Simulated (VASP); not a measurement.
# Which native defect does ZrSi2 form most easily?

Wanted: a map of the native defects of ZrSi2, all in one supercell and at one level. The start is a cell from a database of measured crystal structures.

Main program and level: VASP 6.6.1; PBEsol; plane waves and PAW (Zr_sv, Si), in the first sound run; inputs show where later runs differ.

The database entry behind the starting cell differs from later determinations by our own check (a about 0.3 % long), so it need not match the best structure at ambient conditions.

### 1. The host crystal

The structure is orthorhombic, space group Cmcm (No. 63). The conventional cell has a = 3.706 Å, b = 14.735 Å, c = 3.672 Å, α = 90.00°, β = 90.00°, γ = 90.00°. Nearest to Zr lie 10 Si at 2.72 to 2.97 Å. Nearest to Si lie 4 Si at 2.61 Å and 4 Zr at 2.81 to 2.83 Å. Si has 2 Si at 2.40 Å and 6 Zr at 2.72 to 2.97 Å nearest. Farther neighbours are not listed.

### 2. Relaxing the host crystal

The later steps need the crystal at this functional's own lattice; a raised cutoff keeps the stress reliable while the cell changes.

The input, INCAR:

```
SYSTEM = ZrSi2
PREC = Accurate
ENCUT = 350
EDIFF = 1E-06
NELM = 120
ISMEAR = 0
SIGMA = 0.05
LREAL = .FALSE.
ALGO = Normal
GGA = PS
NBANDS = 26
LASPH = .TRUE.
LORBIT = 11
LWAVE = .FALSE.
LCHARG = .FALSE.
KPAR = 8
IBRION = 2
NSW = 40
ISIF = 3
EDIFFG = -0.02
POTIM = 0.4
```

The input, POSCAR:

```
ZrSi2
1.0
    1.8530000000     -7.3675000000      0.0000000000
    1.8530000000      7.3675000000      0.0000000000
    0.0000000000      0.0000000000      3.6720000000
Zr Si
2 4
Direct
    0.1054000000      0.8946000000      0.2500000000
    0.8946000000      0.1054000000      0.7500000000
    0.7504000000      0.2496000000      0.2500000000
    0.2496000000      0.7504000000      0.7500000000
    0.4478000000      0.5522000000      0.2500000000
    0.5522000000      0.4478000000      0.7500000000
```

The input, KPOINTS:

```
Automatic mesh
0
Gamma
5 5 5
0 0 0
```

The projector-augmented-wave data sets are Zr_sv and Si (PBE family, release 64).

Launch:

```console
> mpirun -np 8 vasp_std
```

The program printed:

```text
[banner, memory and clock lines left out]
running    8 mpi-ranks, on    1 nodes
 distrk:  each k-point on    1 cores,    8 groups
 distr:  one band on    1 cores,    1 groups

 POSCAR found type information on POSCAR ZrSi
 POSCAR found :  2 types and       6 ions
|                                                                             |
|           W    W    AA    RRRRR   N    N  II  N    N   GGGG   !!!           |
|           W    W   A  A   R    R  NN   N  II  NN   N  G    G  !!!           |
|           W    W  A    A  R    R  N N  N  II  N N  N  G       !!!           |
|           W WW W  AAAAAA  RRRRR   N  N N  II  N  N N  G  GGG   !            |
|           WW  WW  A    A  R   R   N   NN  II  N   NN  G    G                |
|           W    W  A    A  R    R  N    N  II  N    N   GGGG   !!!           |
|                                                                             |
|     For optimal performance we recommend to set                             |
|       NCORE = 2 up to number-of-cores-per-socket                            |
|     NCORE specifies how many cores store one orbital (NPAR=cpu/NCORE).      |
|     This setting can greatly improve the performance of VASP for DFT.       |
|     The default, NCORE=1 might be grossly inefficient on modern             |
|     multi-core architectures or massively parallel machines. Do your        |
|     Unfortunately you need to use the default for GW and RPA                |
|     calculations (for HF NCORE is supported but not extensively tested      |
|     yet).                                                                   |
|                                                                             |

|                                                                             |
|               ----> ADVICE to this user running VASP <----                  |
|                                                                             |
|     You enforced a specific xc type in the INCAR file but a different       |
|     [... a line on the potential file left out ...]
|     I HOPE YOU KNOW WHAT YOU ARE DOING!                                     |
|                                                                             |

 LDA part: xc-table for (Slater+PW92), standard interpolation
 POSCAR, INCAR and KPOINTS ok, starting setup
 FFT: planning ... GRIDC
 FFT: planning ... GRID_SOFT
 FFT: planning ... GRID
 WAVECAR not read
 entering main loop
       N       E                     dE             d eps       ncg     rms          rms(c)
DAV:   1     0.205194156324E+03    0.20519E+03   -0.15869E+04  1420   0.106E+03
DAV:   2    -0.290837640257E+02   -0.23428E+03   -0.23055E+03  1700   0.298E+02
DAV:   3    -0.466192948330E+02   -0.17536E+02   -0.17413E+02  2604   0.609E+01
DAV:   4    -0.473206344691E+02   -0.70134E+00   -0.70020E+00  1800   0.124E+01
DAV:   5    -0.473493393122E+02   -0.28705E-01   -0.28698E-01  2294   0.205E+00    0.245E+01
DAV:   6    -0.457628722660E+02    0.15865E+01   -0.59721E+00  1686   0.119E+01    0.102E+01
DAV:   7    -0.456845283709E+02    0.78344E-01   -0.67185E-01  2262   0.382E+00    0.295E+00
DAV:   8    -0.456684086139E+02    0.16120E-01   -0.68989E-02  1782   0.141E+00    0.620E-01
DAV:   9    -0.456680440609E+02    0.36455E-03   -0.40837E-03  2088   0.423E-01    0.223E-01
DAV:  10    -0.456680281103E+02    0.15951E-04   -0.53796E-04  1932   0.142E-01    0.786E-02
DAV:  11    -0.456680339490E+02   -0.58387E-05   -0.18376E-04  2008   0.888E-02    0.235E-02
DAV:  12    -0.456680280858E+02    0.58632E-05   -0.13015E-05  1770   0.280E-02    0.741E-03
DAV:  13    -0.456680278200E+02    0.26583E-06   -0.84030E-07  1112   0.622E-03
   1 F= -.45668028E+02 E0= -.45667207E+02  d E =-.456680E+02
 curvature:   0.00 expect dE= 0.000E+00 dE for cont linesearch  0.000E+00
 trial: gam= 0.00000 g(F)=  0.295E-02 g(S)=  0.585E-01 ort = 0.000E+00 (trialstep = 0.100E+01)
 search vector abs. value=  0.614E-01
 bond charge predicted
       N       E                     dE             d eps       ncg     rms          rms(c)
DAV:   1    -0.459014939938E+02   -0.23347E+00   -0.80431E+00  1476   0.222E+01    0.578E+00
DAV:   2    -0.457183835726E+02    0.18311E+00   -0.86855E-01  1534   0.656E+00    0.176E+00
DAV:   3    -0.456789530638E+02    0.39431E-01   -0.19681E-01  2326   0.271E+00    0.757E-01
DAV:   4    -0.456806236201E+02   -0.16706E-02   -0.22926E-02  2122   0.623E-01    0.272E-01
DAV:   5    -0.456820999566E+02   -0.14763E-02   -0.72667E-03  2460   0.428E-01    0.241E-01
DAV:   6    -0.456829290659E+02   -0.82911E-03   -0.93089E-04  2436   0.135E-01    0.867E-02
DAV:   7    -0.456830670918E+02   -0.13803E-03   -0.20268E-04  2422   0.624E-02    0.239E-02
DAV:   8    -0.456830719547E+02   -0.48629E-05   -0.14233E-05  1832   0.230E-02    0.679E-03
DAV:   9    -0.456830723553E+02   -0.40057E-06   -0.30317E-07  1054   0.406E-03
   2 F= -.45683072E+02 E0= -.45682679E+02  d E =-.150445E-01
[...]
3 F= -.45688617E+02 E0= -.45688021E+02  d E =-.205894E-01
[...]
4 F= -.45691439E+02 E0= -.45690855E+02  d E =-.282132E-02
[...]
5 F= -.45693356E+02 E0= -.45692677E+02  d E =-.473919E-02
[...]
6 F= -.45693380E+02 E0= -.45692717E+02  d E =-.476233E-02
 curvature:  -1.40 expect dE=-0.130E-02 dE for cont linesearch -0.252E-07
 trial: gam= 0.24653 g(F)=  0.257E-03 g(S)=  0.668E-03 ort =-0.842E-05 (trialstep = 0.127E+01)
 search vector abs. value=  0.116E-02
 bond charge predicted
       N       E                     dE             d eps       ncg     rms          rms(c)
DAV:   1    -0.456952773556E+02   -0.18977E-02   -0.13213E-01  1426   0.258E+00    0.216E-01
DAV:   2    -0.456943371576E+02    0.94020E-03   -0.49556E-03  1750   0.425E-01    0.115E-01
DAV:   3    -0.456939512510E+02    0.38591E-03   -0.10800E-03  1840   0.204E-01    0.213E-02
DAV:   4    -0.456939483756E+02    0.28754E-05   -0.74928E-05  1834   0.455E-02    0.152E-02
DAV:   5    -0.456939483257E+02    0.49978E-07   -0.84995E-06  1778   0.169E-02
   7 F= -.45693948E+02 E0= -.45693191E+02  d E =-.568759E-03
 trial-energy change:   -0.000569  1 .order   -0.000547   -0.001171    0.000076
 step:   1.1982(harm=  1.1914)  dis= 0.00163  next Energy=   -45.693950 (dE=-0.571E-03)
 reached required accuracy - stopping structural energy minimisation
```

The job ended after 26 s (8 MPI ranks of AMD EPYC 9R45, shared host; peak memory 2 GiB).

The logs omit lines about the potential files and the build; timing stands in the text.

Parts of OUTCAR (step 2):

```text
ion  position               nearest neighbor table
   1  0.105  0.895  0.250-   6 2.72   6 2.72   6 2.72   6 2.72   4 2.81   4 2.81   3 2.83   3 2.83
                             5 2.97   5 2.97   2 3.61   2 3.61
   2  0.895  0.105  0.750-   5 2.72   5 2.72   5 2.72   5 2.72   3 2.81   3 2.81   4 2.83   4 2.83
                             6 2.97   6 2.97   1 3.61   1 3.61
   3  0.750  0.250  0.250-   4 2.61   4 2.61   4 2.61   4 2.61   2 2.81   2 2.81   1 2.83   1 2.83

  LATTYP: Found a base centered orthorhombic cell.
 ALAT       =     3.7060000000
 B/A-ratio  =     3.9759848894
 C/A-ratio  =     0.9908256881

 Subroutine GETGRP returns: Found  8 space group operations
 (whereof  4 operations were pure point group operations)

The static configuration has the point symmetry C_2h.
 The point group associated with its full space group is D_2h.

 Found     27 irreducible k-points:

   k-points           NKPTS =     27   k-points in BZ     NKDIM =     27   number of bands    NBANDS=     26

   dimension x,y,z NGX =    48 NGY =   48 NGZ =   24
   dimension x,y,z NGXF=    96 NGYF=   96 NGZF=   48

   ENCUT  =  350.0 eV  25.72 Ry    5.07 a.u.  11.59 11.59  5.60*2*pi/ulx,y,z

   NELECT =      40.0000    total number of electrons

 k-points in reciprocal lattice and weights: Automatic mesh
   0.00000000  0.00000000  0.00000000       0.008
   0.20000000  0.00000000  0.00000000       0.032
   0.40000000  0.00000000  0.00000000       0.032
   0.20000000  0.20000000  0.00000000       0.016
   0.40000000  0.20000000  0.00000000       0.032
  -0.40000000  0.20000000  0.00000000       0.032
  -0.20000000  0.20000000  0.00000000       0.016
   0.40000000  0.40000000  0.00000000       0.016
  -0.40000000  0.40000000  0.00000000       0.016
[...]
0.40000000  0.40000000  0.40000000       0.032
  -0.40000000  0.40000000  0.40000000       0.032

 average (electrostatic) potential at core
       1 -72.9604       2 -72.9604       3 -79.0746       4 -79.0746       5 -79.0495
       6 -79.0495

 E-fermi :  10.2316

 k-point     1 :       0.0000    0.0000    0.0000
  band No.  band energies     occupation
    ...
     15       7.3568      2.00000
     16       7.7438      2.00000
     17       7.7660      2.00000
     18       7.8662      2.00000
     19       7.9850      2.00000
     20      10.2632      0.37197
     21      11.3174      0.00000
     22      11.6471      0.00000
     23      11.7457      0.00000
     24      11.8368      0.00000
    ...

 k-point     2 :       0.2000    0.0000    0.0000
  band No.  band energies     occupation
    ...
     15       7.3541      2.00000
     16       7.6158      2.00000
     17       7.8387      2.00000
     18       8.4214      2.00000
     19       8.5047      2.00000
     20      10.2809      0.16316
     21      10.8672      0.00000
     22      11.3280      0.00000
     23      11.3521      0.00000
     24      11.8075      0.00000
    ...

 k-point     3 :       0.4000    0.0000    0.0000
  band No.  band energies     occupation
    ...
     16       7.6720      2.00000
     17       8.5199      2.00000
     18       8.6100      2.00000
     19       9.1431      2.00000
     20       9.3916      2.00000
     21      10.5196      0.00000
     22      10.9085      0.00000
     23      11.6899      0.00000
     24      11.9255      0.00000
     25      12.3961      0.00000
    ...

  Total       -0.0170803      0.0132720      0.0092079      0.0000000      0.0000000      0.0000000
  in kB       -0.2793667      0.2170782      0.1506054      0.0000000      0.0000000      0.0000000
  external PRESSURE =       0.0294390 kB  Pullay stress =       0.0000000 kB

  energy-cutoff  :      350.00
  volume of cell :       97.96
      direct lattice vectors                 reciprocal lattice vectors
     1.848287960 -7.280537492 -0.000000000     0.270520617 -0.068676248 -0.000000000
     1.848287960  7.280537492  0.000000000     0.270520617  0.068676248  0.000000000
     0.000000000 -0.000000000  3.639717971     0.000000000 -0.000000000  0.274746562

 POSITION                                       TOTAL-FORCE (eV/Angst)
 -----------------------------------------------------------------------------------
      1.84829      5.75519      0.90993         0.000000      0.004890      0.000000
      1.84829     -5.75519      2.72979         0.000000     -0.004890     -0.000000
      1.84829     -3.63369      0.90993         0.000000      0.003851      0.000000
      1.84829      3.63369      2.72979         0.000000     -0.003851     -0.000000
      1.84829      0.78332      0.90993         0.000000     -0.002157     -0.000000
      1.84829     -0.78332      2.72979         0.000000      0.002157      0.000000
 -----------------------------------------------------------------------------------
    total drift:                               -0.000000     -0.000000     -0.000000

  FREE ENERGIE OF THE ION-ELECTRON SYSTEM (eV)
  ---------------------------------------------------
  free  energy   TOTEN  =       -45.6939483257 eV

  energy  without entropy=      -45.6924330200  energy(sigma->0) =      -45.69319067

 reached required accuracy - stopping structural energy minimisation

 total charge
# of ion       s       p       d       tot
------------------------------------------
    1        2.155   5.986   1.833   9.975
    2        2.155   5.986   1.833   9.975
    3        0.757   0.864   0.000   1.621
    4        0.757   0.864   0.000   1.621
    5        0.775   0.929   0.000   1.703
    6        0.775   0.929   0.000   1.703
--------------------------------------------------
tot          7.374  15.559   3.666  26.599

[... 3 further parts left out ...]
```

CONTCAR:

```
ZrSi2
   1.00000000000000
     1.8482879601066160   -7.2805374917411232   -0.0000000000000000
     1.8482879601066160    7.2805374917411232    0.0000000000000000
     0.0000000000000000   -0.0000000000000000    3.6397179710303509
  Zr              Si
     2     4
Direct
     0.1047554103432154    0.8952445896567846    0.2500000000000000
     0.8952445896567846    0.1047554103432154    0.7500000000000000
     0.7495478556003218    0.2504521443996783    0.2500000000000000
     0.2504521443996783    0.7495478556003218    0.7500000000000000
     0.4462044390308829    0.5537955609691171    0.2500000000000000
     0.5537955609691171    0.4462044390308829    0.7500000000000000
```

The k-mesh is coarse for a metal. The PAW data sets were made with PBE, which is usual practice but a small mismatch for other functionals. The run keeps the 8 symmetry operations of its start, so it cannot find a distortion of lower symmetry.

The steps of the relaxation:

| step | energy less that of the first step (eV) | largest force (eV/Å) | pressure (GPa) | volume (Å³) |
| --- | --- | --- | --- | --- |
| 1 | 0.0000 | 0.1339 | -2.77 | 100.26 |
| 2 | -0.0150 | 0.1919 | 1.76 | 96.94 |
| 3 | -0.0206 | 0.1737 | 0.14 | 98.06 |
| 4 | -0.0234 | 0.1055 | 0.08 | 98.03 |
| 5 | -0.0253 | 0.0644 | -0.02 | 97.98 |
| 6 | -0.0254 | 0.0555 | -0.01 | 97.98 |
| 7 | -0.0259 | 0.0049 | 0.00 | 97.96 |

```
conventional cell, symmetrised  before   after  change
                         a (Å)   3.706   3.697  -0.3 %
                         b (Å)  14.735  14.561  -1.2 %
                         c (Å)   3.672   3.640  -0.9 %
              volume (Å³/atom)   16.71   16.33  -2.3 %
```

The atoms that moved most (Å, as changes of fractional coordinates times the final cell):

```
atom     dx      dy     dz  length
 Si6  0.000  -0.023  0.000   0.023
 Si5  0.000   0.023  0.000   0.023
 Si4  0.000  -0.012  0.000   0.012
 Si3  0.000   0.012  0.000   0.012
 Zr1  0.000   0.009  0.000   0.009
 Zr2  0.000  -0.009  0.000   0.009
```

The relaxed structure:

```cif
data_structure
_symmetry_space_group_name_H-M 'P 1'
_symmetry_Int_Tables_number 1
_cell_length_a 7.5115
_cell_length_b 7.5115
_cell_length_c 3.6397
_cell_angle_alpha 90.000
_cell_angle_beta 90.000
_cell_angle_gamma 151.511
_cell_volume 97.96
loop_
_atom_site_label
_atom_site_type_symbol
_atom_site_fract_x
_atom_site_fract_y
_atom_site_fract_z
_atom_site_occupancy
Zr1 Zr 0.10476 0.89524 0.25000 1
Zr2 Zr 0.89524 0.10476 0.75000 1
Si3 Si 0.74955 0.25045 0.25000 1
Si4 Si 0.25045 0.74955 0.75000 1
Si5 Si 0.44620 0.55380 0.25000 1
Si6 Si 0.55380 0.44620 0.75000 1
```

This step gave:

```
electronic cycles                               : 51
electrons                                       : 40
free energy (TOTEN)                             : -45.69 eV
energy at zero smearing                         : -45.69 eV
Fermi energy                                    : 10.23 eV
labelled metallic, from the levels on this mesh : yes
```

The run ended after 7 ionic steps, 0.026 eV below its first step, once forces and stress met EDIFFG = -0.02.

(Continued in part 2 of 7.)

[Lines on the potential files, build, host, timing and source positions are cut from VASP's logs without a mark.]

[Logs are printed without paths, hosts, clocks, repeated set-up lines and the standing remarks that a program may print on its own settings, such as how far it seeks lower states.]

[Hosts, paths, dates, database ids (printed as entryN), source tags and the programs' standing remarks are cut or masked in the printed files.]

[In band tables of VASP the shares of atoms and orbitals are scaled to a sum of 1 inside the atoms' spheres.]

[Runs that stopped without an error message from VASP are left out.]
